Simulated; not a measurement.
Calculated with an electronic-structure code: LaNi2, relaxation

input.yaml:

```yaml
crystal:
  lattice:
    - [0.0, 3.710381, 3.710381]
    - [3.710381, 0.0, 3.710381]
    - [3.710381, 3.710381, 0.0]
  atoms:
    - { symbol: La, position: [0.0, 0.0, 0.0] }
    - { symbol: La, position: [0.25, 0.25, 0.25] }
    - { symbol: Ni, position: [0.625, 0.625, 0.625] }
    - { symbol: Ni, position: [0.125, 0.625, 0.625] }
    - { symbol: Ni, position: [0.625, 0.625, 0.125] }
    - { symbol: Ni, position: [0.625, 0.125, 0.625] }
  symmetry: { tolerance: 0.0003 }
kpoints:
  mp_grid: { grid: [4, 4, 4], shift: [0, 0, 0] }
magnetization:
  noncollinear: true
  spin_orbit: true
scf:
  occupations: { method: fermi_dirac, width: 0.0418 }
hamiltonian:
  pseudopotentials: { kind: paw_fr }
  xc: pbe
basis:
  ecutwfc: 420
  xc_grid: 2
output:
  forces: true
  stress: true
  eigenvalues: true
  write_density: true
  write_potential: true
  elf: true
  volumetric_format: npy
relax:
  max_steps: 40
  cell: {}
accuracy: high
```

Launch command:

```bash
dft run input.yaml --threads 1 --pin off --max-ram 2560MiB --backend cpu --events-out ev --progress --plain --runs-dir out
```

Origin of the cell: a known structure type with other elements, at an estimated volume, so it need not be a known compound.

Output (shortened):

```
Pseudopotentials: kind: paw_fr
Pseudopotential: La, paw_fr, valence charge 11, recommended cutoff 420 eV (normal), La.paw#standard-fr
Pseudopotential: Ni, paw_fr, valence charge 18, recommended cutoff 420 eV (normal), Ni.paw#standard-fr
Functional definition: PBE
  exchange = pbe_x(kappa = kappa, mu = beta*pi^2/3)
  correlation = pbe_c(beta = beta)
non-collinear run that drives no moment, with spin-orbit: no starting moment large enough to seed its density (crystal.atoms[].spin), no starting occupations that ask for one, no magnetisatio […]
Crystal: 6 atoms, lattice volume = 102.161 Å³
Basis set: ecut = 420 eV, 1989 PW (Γ), exchange–correlation on 90×90×90 points (8 copies of the dense FFT grid, shifted against one another)
Bands: 114, of which v1, the nominal top of the filled ones, is band 94 counted from 1 (93 counted from 0)
Symmetry: 48 space group operations + 48 with time reversal
Magnetic group: BNS 227.129 (UNI 1631), of the structure as read, at distance tolerance 1.4e-3 Å
[… 6 lines left out …]
Initial density: superposition of atomic densities (chi_scale 0.1, normalization cell, long waves kept (reshape's long-wave potential 0.00 eV rms))
Functional: x = pbe(κ = 0.804, μ = 0.219515), c = pbe(β = 0.066725)
SCF iter   1: F=—  HF=-35874.711380 eV  Δρ=1.81e-1  dr2=3.45e1  dr2_m=0.00e0 (ungated)  |M|=0.00e0 ∫|m|=0.00e0 μB
SCF iter   2: F=—  HF=-35874.929788 eV  Δρ=1.91e-1  dr2=2.34e1  dr2_m=0.00e0 (ungated)  |M|=0.00e0 ∫|m|=0.00e0 μB  defer=36
SCF iter   3: F=—  HF=-35872.821676 eV  Δρ=6.13e-2  dr2=1.95e0  dr2_m=0.00e0 (ungated)  |M|=0.00e0 ∫|m|=0.00e0 μB  defer=66
SCF iter   4: F=—  HF=-35872.855230 eV  Δρ=1.71e-2  dr2=1.46e-1  dr2_m=0.00e0 (ungated)  |M|=0.00e0 ∫|m|=0.00e0 μB  defer=62
SCF iter   5: F=—  HF=-35872.855353 eV  Δρ=6.02e-3  dr2=6.94e-2  dr2_m=0.00e0 (ungated)  |M|=0.00e0 ∫|m|=0.00e0 μB  defer=62
SCF iter   6: F=—  HF=-35872.852295 eV  Δρ=7.40e-3  dr2=6.64e-2  dr2_m=0.00e0 (ungated)  |M|=0.00e0 ∫|m|=0.00e0 μB  defer=62
SCF iter   7: F=—  HF=-35872.847986 eV  Δρ=3.13e-3  dr2=1.22e-2  dr2_m=0.00e0 (ungated)  |M|=0.00e0 ∫|m|=0.00e0 μB  defer=62
SCF iter   8: F=—  HF=-35872.847090 eV  Δρ=1.32e-3  dr2=2.20e-3  dr2_m=0.00e0 (ungated)  |M|=0.00e0 ∫|m|=0.00e0 μB  defer=62
SCF iter   9: F=—  HF=-35872.846877 eV  Δρ=7.92e-5  dr2=1.39e-5  dr2_m=0.00e0 (ungated)  |M|=0.00e0 ∫|m|=0.00e0 μB  defer=62
SCF iter  10: F=—  HF=-35872.846812 eV  Δρ=3.47e-5  dr2=1.55e-6  dr2_m=0.00e0 (ungated)  |M|=0.00e0 ∫|m|=0.00e0 μB  defer=62
SCF iter  11: F=—  HF=-35872.846812 eV  Δρ=1.58e-5  dr2=2.43e-7  dr2_m=0.00e0 (ungated)  |M|=0.00e0 ∫|m|=0.00e0 μB  defer=62
SCF iter  12: F=-35872.846812 eV  HF=-35872.846812 eV  Δρ=7.86e-6  dr2=4.85e-8  dr2_m=0.00e0 (ungated)  |M|=0.00e0 ∫|m|=0.00e0 μB
relax step   1: F+E_penalty+E_count = -35872.846812 eV  Δ(F+E_penalty+E_count) = +0.000e0 eV  max|allowed force component| = 2.409e-19 eV/Å  Δτ_max = 0.0000 Å  P = -2.094 GPa  Ω = 102.161 Å³ […]
relax step   2: F+E_penalty+E_count = -35872.860874 eV  Δ(F+E_penalty+E_count) = -1.406e-2 eV  max|allowed force component| = 1.581e-17 eV/Å  Δτ_max = 0.0000 Å  P = +0.482 GPa  Ω = 99.539 Å³ […]
relax step   3: F+E_penalty+E_count = -35872.861499 eV  Δ(F+E_penalty+E_count) = -6.253e-4 eV  max|allowed force component| = 2.086e-17 eV/Å  Δτ_max = 0.0000 Å  P = -0.017 GPa  Ω = 100.019 Å³ […]
relax step   4: F+E_penalty+E_count = -35872.861114 eV  Δ(F+E_penalty+E_count) = +3.856e-4 eV  max|allowed force component| = 2.005e-17 eV/Å  Δτ_max = 0.0000 Å  P = -0.010 GPa  Ω = 100.019 Å³  stress off target by 1.04e-2 GPa […]
SCF 4 converged in 7 iterations: F = -35872.861114 eV  dr2 = 2.27e-11
basis re-selected at this cell: Δ(F+E_penalty+E_count) = +3.856e-4 eV, ΔP = +0.007 GPa vs the last step (what re-selecting the basis moved, of the pressure what is left beyond the Pulay corre […]
SCF converged after 7 iterations
Magnetization: |M| = 0.0000 μB,  M = (+0.0000, +0.0000, +0.0000) μB
Absolute magnetization: 0.0000 μB (∫|m|)
  site 0: m = (+0.0000, +0.0000, +0.0000) μB, |m| = 0.0000 μB  (R = 1.26 Å)
  site 1: m = (+0.0000, +0.0000, +0.0000) μB, |m| = 0.0000 μB  (R = 1.26 Å)
  site 2: m = (+0.0000, +0.0000, +0.0000) μB, |m| = 0.0000 μB  (R = 1.07 Å)
  site 3: m = (+0.0000, +0.0000, +0.0000) μB, |m| = 0.0000 μB  (R = 1.07 Å)
  site 4: m = (+0.0000, +0.0000, +0.0000) μB, |m| = 0.0000 μB  (R = 1.07 Å)
  site 5: m = (+0.0000, +0.0000, +0.0000) μB, |m| = 0.0000 μB  (R = 1.07 Å)
Free energy (F): -35872.861114 eV
Harris-Foulkes:  -35872.861114 eV  (|F-HF|=2.91e-11)
Internal energy: -35872.844774 eV  (E = F + TS)
E sigma→0 (E₀):  -35872.852944 eV
Entropy (-TS):   -0.016339 eV (-2.723 meV/atom)
Fermi energy:    16.304750 eV
--- Per-component energies (eV) ---
  E_band       = -1229.731457
  E_kinetic    = 1526.864423
  E_local      = -18031.475553  (includes V_loc(G=0)·N_el)
  E_nonlocal   = 2739.795647
  E_hartree    = 7758.443609
  E_xc         = -620.129101
  E_vxc        = -735.575444  (∫ρ·V_xc dr)
  E_paw        = -17372.454295  (= ΣΔE_a)
  E_vpaw       = -2246.230680  (= ΣTr[D̂ρ^β])
  E_aug_tail   = 0.002249  (compensation charges beyond the density's cutoff)
  E_ewald      = -11873.891754
  E_smearing   = -0.016339  (= −TS)
  Σ components = -35872.861114   (vs F -35872.861114, Δ=0.00e0)
--- Forces (eV/Å), atoms counted from 1 ---
  atom   1  La    -0.000000    -0.000000    -0.000000
  atom   2  La     0.000000     0.000000     0.000000
  atom   3  Ni     0.000000    -0.000000    -0.000000
  atom   4  Ni     0.000000     0.000000     0.000000
  atom   5  Ni     0.000000    -0.000000    -0.000000
  atom   6  Ni     0.000000     0.000000    -0.000000
  max |Σ_I F_I| component: 2.02e-18 eV/Å
--- Stress (GPa, compression-positive) ---
       -0.010429       0.000000       0.000000
        0.000000      -0.010429       0.000000
        0.000000       0.000000      -0.010429
  P = ⅓ Tr σ = -0.0104 GPa (-0.104 kbar)
--- Relaxed structure (3 steps of the walk, 3 accepted, 1 SCFs on fresh bases) ---
  F+E_penalty+E_count = -35872.861114 eV   max|allowed force component| = 2.005e-17 eV/Å   (the final SCF, on the basis selected at the relaxed cell)
  cell:  # Å, volume = 100.0195 Å³
    - [0.0, 3.684271, 3.684271]
    - [3.684271, 0.0, 3.684271]
    - [3.684271, 3.684271, 0.0]
  atoms:
    - { symbol: La, position: [0.0, 0.0, 0.0] }
    - { symbol: La, position: [0.25, 0.25, 0.25] }
    - { symbol: Ni, position: [0.625000, 0.625000, 0.625000] }
    - { symbol: Ni, position: [0.125, 0.625000, 0.625000] }
    - { symbol: Ni, position: [0.625000, 0.625000, 0.125] }
    - { symbol: Ni, position: [0.625000, 0.125, 0.625000] }
```

Caveats: the k mesh is coarse if the cell is a metal; the relaxation held the start's symmetry, so the end may be a saddle point; the run holds no moments, so a magnetic state may lie lower.

It ran for 3.1 min on 1 thread of Arm Neoverse V1 (shared host), peak memory 0.78 GiB, from the program's own first density.
